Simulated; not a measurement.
**YN in the rocksalt structure**

Method: PBE, scalar-relativistic; no spin polarisation; PAW, 420 eV, Γ-centred 12×12×12 mesh, 0.05 eV Gaussian smearing. The datasets are the program's generated set soft_2.

```
Y N
1.0
     0.00000    2.45341    2.45341
     2.45341    0.00000    2.45341
     2.45341    2.45341    0.00000
Y N
1 1
Direct
  0.50000 0.50000 0.50000
  0.00000 0.00000 0.00000
```

The start was a prototype's sites filled with these elements; the Crystallography Open Database holds the compound in this structure.

The cell is relaxed to zero pressure at this level.

The cell has space group Fm-3m (read at 0.01 Å). In it the stress is -0.09, -0.09, -0.09, 0.00, 0.00, 0.00 GPa and the largest force component 0.000 eV/Å. Each change below starts from this cell, without further relaxation. Stress is in GPa, positive in compression, in the order xx, yy, zz, yz, xz, xy; energies are counted from the cell above.

Task: What happens when atom 2 (N) is moved by 0.05 Å along z?

Result: The energy changes by 1.7 meV per cell, and the force on it along the shift is -0.076 eV/Å (−F/u = 1.53 eV/Å²). Stress: -0.19, -0.19, 0.32, 0.00, 0.00, 0.00. The gap on the mesh goes from 0.21 eV to 0.23 eV.
| atom | Fx (eV/Å) | Fy | Fz |
| --- | --- | --- | --- |
| Y1 | 0.000 | 0.000 | 0.076 |
| N2 | 0.000 | 0.000 | -0.076 |
In a harmonic crystal the energy would rise by −½F·u = ½ × 1.53 × 0.05² eV = 1.9 meV, close to the run's value; the rest is anharmonic or numerical.

Task: What happens when atom 2 (N) is moved by 0.08 Å along y?

Result: The energy changes by 5.1 meV per cell, and the force on it along the shift is -0.149 eV/Å (−F/u = 1.86 eV/Å²). Stress: -0.30, 0.96, -0.30, 0.00, 0.00, 0.00. The gap on the mesh goes from 0.21 eV to 0.26 eV.
```tsv
atom	Fx (eV/Å)	Fy	Fz
Y1	0.000	0.149	0.000
N2	0.000	-0.149	0.000
```
In a harmonic crystal the energy would rise by −½F·u = ½ × 1.86 × 0.08² eV = 5.9 meV, close to the run's value; the rest is anharmonic or numerical.

Task: What stress follows from an engineering strain of 2 % in xx, atoms carried along?

Result: -5.61, -1.67, -1.67, 0.00, 0.00, 0.00 GPa; the energy changes by 11.0 meV per cell.
The change of the stress over the strain gives a clamped-atom stiffness of about 276 GPa for this component, a secant value that lies under the elastic constant in tension and over it in compression, by several per cent for each per cent of strain.
In a harmonic crystal the energy would rise by V(½Cε² − σ₀ε), with σ₀ the stress of the unstrained cell, = 10.5 meV, close to the run's value; the rest has the sign of the anharmonic part, which a secant stiffness overstates.

Task: What stress follows from an engineering strain of 2 % in xz, atoms carried along?

Result: -0.07, -0.13, -0.07, 0.00, -2.48, 0.00 GPa; the energy changes by 4.6 meV per cell. The gap on the mesh goes from 0.21 eV to 0.16 eV.
The change of the stress over the strain gives a clamped-atom stiffness of about 124 GPa for this component.
In a harmonic crystal the energy would rise by V(½Cε² − σ₀ε), with σ₀ the stress of the unstrained cell, = 4.6 meV, which matches.

Task: All atoms and the cell are disturbed at random:
```xyz
2
Lattice="0.0244 2.4946 2.4759 2.4671 0.0033 2.4970 2.4378 2.4862 0.0327" Properties=species:S:1:pos:R:3 pbc="T T T"
Y     2.4540    2.5126    2.4591
N     0.0107   -0.0206    0.0437
```
Give the energy change, the stress and the forces.

Result: 19.6 meV per cell; stress -0.33, -4.29, -1.68, -0.49, -2.74, 0.24 GPa. The gap on the mesh goes from 0.21 eV to 0.34 eV.
| atom | Fx (eV/Å) | Fy | Fz |
| --- | --- | --- | --- |
| Y1 | 0.049 | -0.029 | 0.138 |
| N2 | -0.049 | 0.029 | -0.138 |

Task: All atoms and the cell are disturbed at random:
```xyz
2
Lattice="0.0206 2.4523 2.4309 2.4763 -0.0047 2.4561 2.4742 2.4754 -0.0026" Properties=species:S:1:pos:R:3 pbc="T T T"
Y     2.4830    2.4868    2.4372
N     0.0025   -0.0253    0.0050
```
Give the energy change, the stress and the forces.

Result: 6.3 meV per cell; stress -1.74, -1.37, 0.14, 1.40, -1.13, -0.88 GPa.
| atom | Fx (eV/Å) | Fy | Fz |
| --- | --- | --- | --- |
| Y1 | 0.004 | -0.062 | 0.019 |
| N2 | -0.004 | 0.062 | -0.019 |

Cost: 7 timed runs behind this (PBE single point; inputs of 2 atoms) took 1.7 to 14 s of wall time each (median 3.9 s), on 2 threads of Arm Neoverse V1. Launch command: `dft run input.yaml --threads 2 --pin off --max-ram 2662MiB --backend cpu --events-out ev --progress --plain --runs-dir out`. The hosts were shared, and the program was a development build.
